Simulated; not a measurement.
Structure relaxation of OsSe3

Method: DFT PBE, scalar-relativistic, plane waves, PAW. Cutoff 420 eV, Γ-centred k mesh, Gaussian smearing, collinear spin, first started from parallel moments.

OsSe3 was placed on the ReO3 structure type (Pm-3m, No. 221), with Os in place of Re, Se in place of O, at a guessed volume.

```
CELL_PARAMETERS angstrom
4.87449 0.00000 0.00000
0.00000 4.87449 0.00000
0.00000 0.00000 4.87449
ATOMIC_POSITIONS crystal
Os 0.00000 0.00000 0.00000
Se 0.50000 0.00000 0.00000
Se 0.00000 0.50000 0.00000
Se 0.00000 0.00000 0.50000
```

Cell and atoms relax at zero pressure; the relaxation can't lower the symmetry of the start.

The zero of energy is the elements' standard structures at the same level; no fitted shifts are applied.

(1) Which crystal results?

(2) What are its volume, energy, gap and moment?

Answers

(1) It keeps Pm-3m (No. 221). The result has the ReO3 structure. Conventional cell: a = 4.935 Å. Os is coordinated by 6 Se at 2.47 Å; Se is coordinated by 2 Os at 2.47 Å.

```cif
data_structure
_symmetry_space_group_name_H-M 'Pm-3m'
_symmetry_Int_Tables_number 221
_cell_length_a 4.9348
_cell_length_b 4.9348
_cell_length_c 4.9348
_cell_angle_alpha 90.000
_cell_angle_beta 90.000
_cell_angle_gamma 90.000
_cell_volume 120.17
loop_
_atom_site_label
_atom_site_type_symbol
_atom_site_symmetry_multiplicity
_atom_site_Wyckoff_symbol
_atom_site_fract_x
_atom_site_fract_y
_atom_site_fract_z
_atom_site_occupancy
Os1 Os 1 a 0.00000 0.00000 0.00000 1
Se1 Se 3 d 0.50000 0.00000 0.00000 1
```

(2) The volume per atom is 30.04 Å³, the density is 5.90 g/cm³ and the energy over the elements is 0.75 eV/atom. The gap on the 10×10×10 mesh is 0 eV (a metal), the net moment per atom is 0.00 μB and the largest site moment is 0.00 μB.

The final run used a 10×10×10 mesh on its 4-atom cell and 0.10 eV smearing. For metals, differences of a few meV/atom aren't resolved. Spin–orbit coupling is left out. Symmetry constrained the relaxation, so the result can be a saddle point. The steps took of the order of 100 core-seconds in all.

Cost: 2 runs of about 1.7 core-minutes in all, on Intel Xeon 6975P-C (Granite Rapids) (shared hosts).